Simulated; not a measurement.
**k/tetragonal_perovskite: the band gap up the ladder of functionals**

The task here is to estimate one member of a computed series from the others.

The runs shown are made with an electronic-structure code. PAW datasets, plane waves. Values at 0 K without nuclear motion; spin polarisation is off, and the phase may be a hypothetical one.

### Starting point

The cell was relaxed beforehand with r2SCAN.

It is orthorhombic, Pmm2 (No. 25); a = 3.888 Å, b = 7.772 Å, c = 4.100 Å in the conventional setting, 12.39 Å³ an atom. Ca has 8 O at 2.44–2.71 Å; Ti has 5 O at 1.80–2.01 Å; O has 2 Ti at 1.96 Å and 1 Ca at 2.44 Å and 1 Ba at 2.77 Å; O has 2 Ti at 1.91 Å and 2 Ca at 2.44 Å; O has 1 Ti at 1.80 Å.

The structure in full:

```
CELL_PARAMETERS angstrom
3.88770 0.00000 0.00000
0.00000 7.77216 0.00000
0.00000 0.00000 4.09987
ATOMIC_POSITIONS crystal
Ca 0.50000 0.00000 0.33784
Ti 0.00000 0.75773 0.89618
O 0.50000 0.75970 0.95392
O 0.00000 0.00000 0.97737
O 0.00000 0.76619 0.45657
Ba 0.50000 0.50000 0.41647
Ti 0.00000 0.24227 0.89618
O 0.50000 0.24030 0.95392
O 0.00000 0.50000 0.93498
O 0.00000 0.23381 0.45657
```

Set-up of the first run:

File input.yaml:

```yaml
crystal:
  lattice:
    - [3.8876998219, 0.0, 0.0]
    - [0.0, 7.7721552396, 0.0]
    - [0.0, 0.0, 4.0998726144]
  atoms:
    - { symbol: Ca, position: [0.5, 0.0, 0.3378415703] }
    - { symbol: Ti, position: [0.0, 0.757732936, 0.8961779834] }
    - { symbol: O, position: [0.5, 0.7596963701, 0.9539205116] }
    - { symbol: O, position: [0.0, 0.0, 0.9773705843] }
    - { symbol: O, position: [0.0, 0.7661853306, 0.456573288] }
    - { symbol: Ba, position: [0.5, 0.5, 0.4164654715] }
    - { symbol: Ti, position: [0.0, 0.242267064, 0.8961779834] }
    - { symbol: O, position: [0.5, 0.2403036299, 0.9539205116] }
    - { symbol: O, position: [0.0, 0.5, 0.9349848277] }
    - { symbol: O, position: [0.0, 0.2338146694, 0.456573288] }
kpoints:
  mp_grid: { grid: [6, 4, 6] }
  band_path:
    path:
      - [[0.0, 0.0, 0.0], [0.5, 0.0, 0.0], [0.5, 0.5, 0.0], [0.0, 0.5, 0.0], [0.0, 0.0, 0.0], [0.0, 0.0, 0.5], [0.5, 0.0, 0.5], [0.5, 0.5, 0.5], [0.0, 0.5, 0.5], [0.0, 0.0, 0.5]]
      - [[0.5, 0.0, 0.0], [0.5, 0.0, 0.5]]
      - [[0.0, 0.5, 0.0], [0.0, 0.5, 0.5]]
      - [[0.5, 0.5, 0.0], [0.5, 0.5, 0.5]]
    npoints: 10
hamiltonian:
  xc: pbe
scf:
  occupations: { method: fermi_dirac, width: 0.02 }
  n_extra_bands: 6
output:
  forces: true
  stress: true
  eigenvalues: true
```

On the command line:

```sh
$ dft run input.yaml --threads 2 --pin off --max-ram 29491MiB --backend cpu --events-out ev --progress --plain --runs-dir out
```

Among the steps run: Band structure with PBE; r2SCAN; HSE06 at the same geometry; PBE+SOC at the same geometry; PBE0.

One of the session's tables, all rows but one given; the rest of the session is left out.

```
  level  gap (eV)
    PBE      2.06
 r2SCAN      2.44
  HSE06      3.55
PBE+SOC      2.06
   PBE0         ?
```

Estimate the missing values for PBE0.

**Answer.** gap (eV): 4.30. In the column «gap (eV)» it is the highest.

Meshes: PBE 6×4×6, r2SCAN 6×4×6, HSE06 4×2×4, PBE+SOC 6×4×6, PBE0 4×2×4

Against HSE06, PBE is short by 1.49 eV, at 58 % of it, and r2SCAN 69 %. PBE0 lies 0.75 eV above HSE06, which differs from it by screening the long-range exchange.

To keep in mind: Warnings in the runs' records: stress scf threshold loose, stress exchange threshold loose.

Run times: 5 timed runs behind this (inputs of 10 atoms) needed 28 s to 2 min of wall time each (median 35 s), on 2 threads of AMD EPYC 7R13 (Zen 3), plus one NVIDIA H100 GPU for 3 of the runs. For example: PBE band structure, 28 s on 2 threads; r2SCAN single point, 35 s on 2 threads; HSE06 single point, 83 s on one NVIDIA H100 GPU, with 2 threads; PBE0 single point, 2 min on one NVIDIA H100 GPU, with 2 threads. This isn't a like-for-like benchmark. The hosts were shared, and the program was a development build.
